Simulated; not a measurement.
**CoAu: from a trial structure to a relaxed crystal**

Method: DFT PBE, scalar-relativistic, plane waves, PAW. Cutoff 420 eV, Γ-centred k mesh, Gaussian smearing, collinear spin, first started from parallel moments.

CoAu was placed on the nickel arsenide structure type (P6_3/mmc, No. 194), with Co in place of Ni, Au in place of As, at a guessed volume.

```xyz
4
Lattice="3.4870 0.0000 0.0000 -1.7435 3.0198 0.0000 0.0000 0.0000 4.9814" Properties=species:S:1:pos:R:3 pbc="T T T"
Co    0.0000    0.0000    0.0000
Co    0.0000    0.0000    2.4907
Au    0.0000    2.0132    1.2453
Au    1.7435    1.0066    3.7360
```

Cell and atoms relax at zero pressure; the relaxation can't lower the symmetry of the start. After a coarse first stage the cell is made exact in the group found at 0.06 Å.

Energies over the elements count from the elements' standard structures at the same level, with no empirical corrections.

Q: Which crystal results?

A: It keeps P6_3/mmc (No. 194). The result has the nickel arsenide (Co on Ni sites) structure. Conventional cell: a = 4.045 Å, c = 4.616 Å. Around Co lie 2 Co at 2.31 Å and 6 Au at 2.61 Å; around Au lie 6 Co at 2.61 Å.

```cif
data_structure
_symmetry_space_group_name_H-M 'P6_3/mmc'
_symmetry_Int_Tables_number 194
_cell_length_a 4.0455
_cell_length_b 4.0455
_cell_length_c 4.6165
_cell_angle_alpha 90.000
_cell_angle_beta 90.000
_cell_angle_gamma 120.000
_cell_volume 65.43
loop_
_atom_site_label
_atom_site_type_symbol
_atom_site_symmetry_multiplicity
_atom_site_Wyckoff_symbol
_atom_site_fract_x
_atom_site_fract_y
_atom_site_fract_z
_atom_site_occupancy
Co1 Co 2 a 0.00000 0.00000 0.00000 1
Au1 Au 2 c 0.33333 0.66667 0.25000 1
```

Q: What are its volume, energy, gap and moment?

A: The volume per atom is 16.36 Å³. The density is 12.99 g/cm³, the energy over the elements is 0.48 eV/atom and the gap on the 12×12×10 mesh is 0 eV (a metal). The net moment per atom is 0.93 μB. The largest site moment is 1.79 μB.

The final run used a 12×12×10 mesh on its 4-atom cell and 0.10 eV smearing. For metals, differences of a few meV/atom aren't resolved. Spin–orbit coupling is left out. Symmetry constrained the relaxation, so the result can be a saddle point. The steps took about 6 core-minutes in all.